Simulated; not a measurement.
Charge transition levels of an added Se started as a split pair with a Se atom in wurtzite CdSe

Supercell of 97 atoms (a = 12.907 Å, b = 14.903 Å, c = 14.042 Å, α = 90.00°, β = 90.00°, γ = 90.00°), the single k point (¼, ¼, ¼) without its symmetry partners, the program with PAW and plane waves, without spin–orbit coupling. Each charge state was relaxed with PBEsol; where several starts ran, each row takes the lowest. The valence top and gap of the host come from its small cell on a dense mesh, with the band extrema sought between the mesh points, lined up by the mean potential. Energies hold the monopole and alignment terms (assumed dielectric constant 9.5) and put the Fermi level at the host's valence top.

PBEsol (host gap 0.54 eV):

| charge | energy less that of q = +1 (eV) | moment (μB) | nearest atoms to the placed atom or the middle of the vacant sites (Å) |
| --- | --- | --- | --- |
| +1 | 0.000 | 1.0 | Se 2.37, Cd 2.65, Cd 2.89, Cd 2.95 |
| 0 | 0.139 | 0 (no spin) | Se 2.41, Cd 2.59, Cd 2.67, Cd 3.15 |
| −1* | 1.775 | 0.0 | Se 2.42, Cd 2.59, Cd 2.68, Cd 3.11 |
| −2* | 3.636 | 0 (no spin) | Se 2.43, Cd 2.60, Cd 2.68, Cd 3.13 |

Where do the PBEsol transition levels lie? A level (q/q′) is [E(q′) − E(q)]/(q − q′).

Among the charges computed, from the valence top: (+1/0) at 0.14 eV; (0/−1) at 1.64 eV (with a starred state), above the gap; (−1/−2) at 1.86 eV (with a starred state), above the gap.

* the charge sits partly or wholly in a band of the host, so this cell can't place a level with this state, and a match or miss with it says little.

A level within a few tenths of an eV of an edge may be shallow, or near the edge only because that functional's gap is too small. A cell of this size at one k point can't place a shallow carrier.

Each state relaxed from few starts and may have missed a lower structure; the structure can change with the charge, also beyond the atoms listed.

By PBEsol the host's top filled band at this k point lies 0.11 eV below the valence top and its lowest empty band 0.96 eV above the conduction edge. A charge in those bands shifts the levels by as much, and the point-charge term doesn't apply to it.

A level outside the gap means that one of its two charge states isn't stable for a Fermi level in the gap, in this cell.

The added Se stays bound to a host Se at close to a single-bond length, so the defect is best read as a diselenide unit, formally Se₂²⁻, in place of a selenide ion. In such a unit the π* orbitals are full and the σ* orbital is empty. Removing an electron should therefore weaken the antibonding occupation, in line with the Se–Se contraction from 2.41 to 2.37 Å and the moment of 1.0 μB in the positive state. The two shortest Cd contacts lengthen at the same time, probably because the less negative pair binds Cd²⁺ less strongly.

The pair barely changes on nominal electron addition, whereas filling σ* would be expected to stretch it markedly. This suggests that the pair has not taken up the extra electrons, but it doesn't establish where a true acceptor level would lie. The host gap is far below the measured one, as is usual for a semilocal functional. Without the doubly positive state, it also remains open whether the singly positive one would be bypassed in a direct two-electron transition.

Wall-clock times, where recorded: PBEsol single point (3 runs, 2 to 4 atoms), 1.7 to 31 s each on 2 to 8 threads, plus one NVIDIA GB300 GPU for 2 of the runs; PBEsol relaxation (4 runs, 97 atoms), 19 to 62 s each on one NVIDIA GB200 or GB300 GPU, with 8 threads. They ran on 2 to 8 threads of Arm Neoverse V2 (where recorded), plus one NVIDIA GB200 or GB300 GPU for 6 of the runs. Launch command of the longest: `dft run in.yaml --threads 8 --pin off --max-ram 118750MiB --runs-dir r --events-out ev --progress --plain --backend cuda --devices 0,`. Each time covers all that its run computed. Some machines were shared with other jobs. The program was a development build.
